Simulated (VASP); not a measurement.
# NaI: options of its dispersion term

NaI, I4_1/amd (no. 141), 4 atoms in the cell. PBE with D2; PAW potentials I, Na_pv (PBE set). VASP 6.6.1.

Wanted: energy within 2 meV/atom; pressure within 0.1 GPa.

POSCAR:
```
NaI
1.0
   -2.2145135000      2.2145135000      8.3637720000
    2.2145135000     -2.2145135000      8.3637720000
    2.2145135000      2.2145135000     -8.3637720000
I Na
2 2
Direct
    0.0000000000      0.0000000000      0.0000000000
    0.7500000000      0.2500000000      0.5000000000
    0.5000000000      0.5000000000      0.0000000000
    0.2500000000      0.7500000000      0.5000000000
```

## Inputs of the D2 term

| Inputs of the D2 term | Energy less reference (meV/atom) | Pressure (GPa) | SCF iterations |
|---|---|---|---|
| default | 0.0 | -0.57 | 15 |
| VDW_RADIUS = 15 | 1.8 | -0.55 | 15 |
| VDW_RADIUS = 25 | 0.4 | -0.56 | 15 |
| VDW_RADIUS = 80 | 0.0 | -0.57 | 15 |
| VDW_S6 = 0.6 | 52.3 | -0.43 | 15 |
| VDW_D = 15.0 | 9.7 | -0.76 | 15 |
| VDW_D = 30.0 | -15.9 | -0.27 | 15 |
| VDW_C6 = 31.500 5.710, VDW_R0 = 1.892 1.144 | 0.0 | -0.57 | 15 |
| VDW_C6 = 37.800 6.852, VDW_R0 = 1.892 1.144 | -52.3 | -0.70 | 15 |
| VDW_C6 = 25.200 4.568, VDW_R0 = 1.892 1.144 | 52.3 | -0.43 | 15 |

Chosen: default.

## The input

INCAR:
```
  PREC = Accurate
  ENCUT = 520
  EDIFF = 1E-7
  ISMEAR = 0
  SIGMA = 0.02
  LREAL = False
  LASPH = True
  ALGO = Normal
  NELM = 100
  ISIF = 2
  LWAVE = False
  LCHARG = False
  IVDW = 1
```

KPOINTS:
```
k-points
0
Gamma
  6 6 6
```

Commands:
```
cat potpaw_PBE.64/I/POTCAR potpaw_PBE.64/Na_pv/POTCAR > POTCAR
mpirun -np 1 vasp_std > vasp.out
```

Limits: this is another structure than the stable one of the compound; the k mesh, the cutoff and the smearing weren't tested, and some of these options change the model, not its accuracy.

The chosen input took VASP 6.6.1 254 s on 1 core (Intel Xeon Platinum 8488C (Sapphire Rapids)), a shared host.
